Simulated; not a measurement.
Mg2BeS3 (Cmc2_1) at 2 levels of theory

One geometry, relaxed with PBE; plane waves with PAW potentials, scalar-relativistic. No spin polarisation. Gaps are the least over mesh and band path; pressure is positive in compression.

```
Mg Be S
1.0
     5.79846   -3.34551    0.00000
     5.79846    3.34551    0.00000
     0.00000    0.00000    6.13370
Mg Be S
4 2 6
Direct
  0.48885 0.83408 0.99836
  0.51115 0.16592 0.49836
  0.16592 0.51115 0.99836
  0.83408 0.48885 0.49836
  0.15598 0.84402 0.49547
  0.84402 0.15598 0.99547
  0.16611 0.53401 0.59682
  0.46599 0.83389 0.59682
  0.86910 0.13090 0.64618
  0.83389 0.46599 0.09682
  0.53401 0.16611 0.09682
  0.13090 0.86910 0.14618
```

| level | cutoff (eV) | k mesh | gap (eV) | pressure (GPa) |
| --- | --- | --- | --- | --- |
| PBE | 420 | 4×4×4 | 3.74 | 0.0 |

Problem. What comes out on the same cell with r2SCAN?

Solution.
```csv
level,cutoff (eV),k mesh,gap (eV),pressure (GPa)
r2SCAN,500,4×4×4,4.43,-0.9
```

The structure comes from a proposed guess; another structure or a mixture of phases may lie lower.

Time and hardware: 4 of the runs behind this (inputs of 12 atoms) needed 18 s to 4.6 min of wall time each, on one thread of Intel Xeon Platinum 8259CL (Skylake/Cascade Lake). The hosts were shared with other jobs. The program was a development build.
